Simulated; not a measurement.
Computed with DFT PBE, scalar-relativistic, plane waves, PAW. Settings: cutoff 420 eV, Γ-centred meshes spaced at most about 0.3 Å⁻¹ (2π included), Gaussian smearing. No spin polarisation.

Temperature and zero-point effects are left out.

Question: Which of these relaxed structures of Mg₃S₂ is the lowest in energy?
A.

Space group P6_3/m (No. 176). a = 6.058 Å, b = 6.058 Å, c = 6.994 Å, α = 90.00°, β = 90.00°, γ = 120.00°
| atom | site | symmetry | x | y | z |
| --- | --- | --- | --- | --- | --- |
| Mg | 6h | m.. | 0.7227 | 0.6431 | 0.2500 |
| S | 2c | -6.. | 0.6667 | 0.3333 | 0.7500 |
| S | 2b | -3.. | 0.0000 | 0.0000 | 0.5000 |

B.

Space group P6_3/mmc (No. 194). a = 3.695 Å, b = 3.695 Å, c = 17.736 Å, α = 90.00°, β = 90.00°, γ = 120.00°
```tsv
atom	site	symmetry	x	y	z
Mg	4f	3m.	0.3333	0.6667	0.8301
Mg	2a	-3m.	0.0000	0.0000	0.0000
S	4f	3m.	0.6667	0.3333	0.9144
```

Answer: B. The other, A, lies 154 meV/atom higher. Counting S atoms around Mg (those within 1.25 times the shortest such distance or 1.15 times the sum of covalent radii, 1.27 where that leaves under three; a slash parts the counts of unlike sites): B has Mg 3/6; A has Mg 3. Both come from invented guesses. The lowest form computed isn't among them: it has the anti-tetradymite type, space group R-3m (No. 166), 19.9 Å³/atom and lies 47 meV/atom below the best shown.

Cells relaxed within their symmetry can be saddle points. Some types were kept out of the candidates beforehand, so the set may lack a known form.
